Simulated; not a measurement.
Structure relaxation of TaP

Computed with an electronic-structure code, DFT PBE, scalar-relativistic, plane waves, PAW. Cutoff 420 eV, Γ-centred k mesh, Gaussian smearing, no spin polarisation in the final step.

The start puts TaP on the sites of a reported SnS cell (Cmcm, No. 63), with Ta in place of Sn, P in place of S, at a guessed volume.

```xyz
4
Lattice="1.8004 -4.9827 0.0000 1.8004 4.9827 0.0000 0.0000 0.0000 3.6259" Properties=species:S:1:pos:R:3 pbc="T T T"
Ta    1.8004   -3.7869    0.9065
Ta    1.8004    3.7869    2.7195
P     1.8004   -1.5048    0.9065
P     1.8004    1.5048    2.7195
```

Cell and atoms relax at zero pressure; the relaxation can't lower the symmetry of the start. After a coarse first stage the cell is made exact in the group found at 0.06 Å.

Formation energies are uncorrected and refer to the elements' standard structures at the same level.

(1) Which crystal results?

(2) What are its volume, energy, density and gap?

## Answers

(1) It keeps Cmcm (No. 63), but not the shape of the type it started on. Conventional cell: a = 3.356 Å, b = 13.489 Å, c = 3.361 Å. Around Ta lie 5 P at 2.54–2.67 Å and 4 Ta at 2.96 Å; around P lie 5 Ta at 2.54–2.67 Å.

Space group Cmcm (No. 63). a = 3.356 Å, b = 13.489 Å, c = 3.361 Å, α = 90.00°, β = 90.00°, γ = 90.00°
```
atom site symmetry x y z
  Ta    4c m2m  0.5000  0.6844  0.2500
   P    4c m2m  0.5000  0.8824  0.2500
```

(2) The volume per atom is 19.0 Å³. The density is 9.3 g/cm³. The energy over the elements is -0.53 eV/atom and the gap on the 14×14×14 mesh is 0 eV (a metal).

The final run used a 14×14×14 mesh on its 4-atom cell and 0.10 eV smearing. For metals, differences of a few meV/atom aren't resolved. Weakly bound directions are ill-defined at this level, which has no dispersion term. Spin–orbit coupling is left out. Symmetry constrained the relaxation, so the result can be a saddle point.

Cost: 3 runs of about 14 core-minutes in all, on Arm Neoverse N1 (shared hosts).